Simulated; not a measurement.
AlBAs₂, ordered on the zincblende lattice (R3m) with 4 atoms a cell, relaxed with r2SCAN. Space group R3m (No. 160), trigonal; conventional cell a = 3.694 Å, c = 18.573 Å, 18.29 Å³ an atom. B is surrounded by 4 As at 2.07–2.23 Å; Al is surrounded by 4 As at 2.35–2.46 Å; As is surrounded by 3 B at 2.23 Å and 1 Al at 2.46 Å; As is surrounded by 1 B at 2.07 Å and 3 Al at 2.35 Å.

```xyz
4
Lattice="1.8472 1.0665 6.1910 -1.8472 1.0665 6.1910 0.0000 -2.1329 6.1910" Properties=species:S:1:pos:R:3 pbc="T T T"
B     1.8472    1.0665    6.1512
Al    0.0000    0.0000    9.2734
As    0.0000    0.0000    6.8106
As    0.0000    0.0000   16.4585
```

3 runs of a PAW code on this cell differ in the functional (and in the settings that go with it). Levels are in eV from each run's valence top; v1 is the last filled band, c1 the first empty one.

Run A, mean stress -0.6 GPa (compression positive):
```
point     v5     v3     v1    c1    c2    c3
    Γ  -2.07  -0.75   0.00  2.00  3.88  4.41
    T  -4.55  -1.96  -0.34  2.29  4.52  4.95
   H₂  -6.89  -4.78  -2.79  3.23  3.62  6.49
```

Run B, mean stress 0.0 GPa (compression positive):
```
point     v5     v3     v1    c1    c2    c3
    Γ  -1.97  -0.73   0.00  0.87  2.74  3.17
    T  -4.24  -1.87  -0.33  1.13  3.50  3.68
   H₂  -6.37  -4.44  -2.63  2.17  2.60  5.31
```

Run C, mean stress -0.4 GPa (compression positive):
```
point     v5     v3     v1    c1    c2    c3
    Γ  -2.05  -0.75   0.00  1.35  3.21  3.73
    T  -4.47  -1.94  -0.33  1.63  3.84  4.25
   H₂  -6.79  -4.70  -2.75  2.56  2.95  5.77
```

Problem. Match the runs to r2SCAN, HSE06, PBE0.

Solution. A is PBE0, B is r2SCAN, C is HSE06. In order of the gap: r2SCAN 0.83, HSE06 1.19, PBE0 1.85 eV. The stress vanishes for r2SCAN, which relaxed the cell.

Simulation only: spin-unpolarised, and no claim that this is the phase found in nature.

The runs are scalar-relativistic, without spin-orbit coupling.

The stress of a hybrid is loosely converged in these runs.

Wall times with 4 atoms in the input: PBE band structure, 11 s; r2SCAN single point, 19 s; PBE relaxation, 59 s; r2SCAN relaxation, 69 s; HSE06 single point, 5.5 min; PBE0 single point, 6.2 min. They ran on 2 threads of Arm Neoverse V1. Launch command: `dft run input.yaml --threads 2 --pin off --max-ram 2211MiB --backend cpu --events-out ev --progress --plain --runs-dir out`. This isn't a like-for-like benchmark. The hosts were shared, and the program was a development build.
